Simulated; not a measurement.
Computed with DFT PBE, scalar-relativistic, plane waves, PAW. Settings: cutoff 420 eV, Γ-centred meshes spaced at most about 0.3 Å⁻¹, and about 0.25 Å⁻¹ or finer for metals (2π included), Gaussian smearing. No spin polarisation.

These are static total energies at zero pressure.

Two forms of Na2HgSe2 were relaxed alike.

A.

```
CELL_PARAMETERS angstrom
4.84838 0.00000 0.00000
-2.42419 4.19882 0.00000
0.00000 0.00000 8.01767
ATOMIC_POSITIONS crystal
Na 0.33333 0.66667 0.00000
Na 0.66667 0.33333 0.00000
Hg 0.00000 0.00000 0.50000
Se 0.00000 0.00000 0.19132
Se 0.00000 0.00000 0.80868
```

B.

```
CELL_PARAMETERS angstrom
-2.06406 2.06406 7.95694
2.06406 -2.06406 7.95694
2.06406 2.06406 -7.95694
ATOMIC_POSITIONS crystal
Na 0.61683 0.61683 0.00000
Na 0.38317 0.38317 0.00000
Hg 0.00000 0.00000 0.00000
Se 0.25000 0.75000 0.50000
Se 0.75000 0.25000 0.50000
```

Question: Which is lower in energy, and by how much?

Answer: A is lower, by 190 meV/atom. A has space group P6/mmm (No. 191), 32.6 Å³/atom and a gap of 0.92 eV on its mesh; B has space group I4/mmm (No. 139), 27.1 Å³/atom and no gap. Counting Se atoms around Hg and Na (those within 1.25 times the shortest such distance or 1.15 times the sum of covalent radii, 1.27 where that leaves under three; the shortest distance is added where it exceeds 1.18 times the sum of covalent radii), A has Na 6, Hg 2 and B has Na 4, Hg 8 from 4.5 Å. The lower one is the more open, so pressure narrows the difference. In A, around Na lie 3 Na at 2.80 Å and 6 Se at 3.19 Å; around Hg lie 2 Se at 2.47 Å; around Se lie 1 Hg at 2.47 Å, 1 Se at 3.07 Å and 6 Na at 3.19 Å. In B, Na is surrounded by 4 Se at 2.96 Å and 4 Hg at 3.46 Å; around Hg lie 8 Na at 3.46 Å; around Se lie 4 Se at 2.92 Å and 4 Na at 2.96 Å. Both come from invented guesses.

Spin–orbit coupling, which can matter for Hg, is left out. Kohn–Sham gaps at this level usually fall short of measured ones. The missing spin–orbit coupling can work the other way here. Cells relaxed within their symmetry can be saddle points.
